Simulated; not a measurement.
## Two states of VF2

```
V F
1.0
     4.96042    0.00000    0.00000
     0.00000    4.96042    0.00000
     0.00000    0.00000    3.26074
V F
2 4
Direct
  0.00000 0.00000 0.00000
  0.50000 0.50000 0.50000
  0.30400 0.30400 0.00000
  0.69600 0.69600 0.00000
  0.80400 0.19600 0.50000
  0.19600 0.80400 0.50000
```

Level: r2SCAN; 500 eV; 5×5×7 Γ-centred mesh; fermi-dirac occupations (width 0.014 eV); the program, fixed geometry.

State A: V1 up, V2 up (collinear spin). State B: V1 up, V2 down (collinear spin).

Question: Compare the two self-consistent states.

Answer: State A is lower by 1.2 meV an atom at zero smearing.

| state | free energy (meV/atom) | largest moment in a small sphere (μB) | net moment (μB/cell) | gap on mesh (eV) | pressure (GPa) | largest force (eV/Å) |
| --- | --- | --- | --- | --- | --- | --- |
| A | 0.0 | 2.33 | 6.00 | 1.45 | -6.9 | 0.11 |
| B | 1.2 | 2.32 | 0.00 | 2.16 | -6.9 | 0.12 |

Origin: a known structure type with other elements, at an estimated volume, so it need not be a known compound. Caveats: an odd or shifted mesh can miss the band edges, so this level's true gap may be smaller.

Cost: of two timed runs behind this (inputs of 6 atoms), the shorter needed 78 s of wall time and the longer 86 s, on one thread (processor not recorded). The program was a development build.
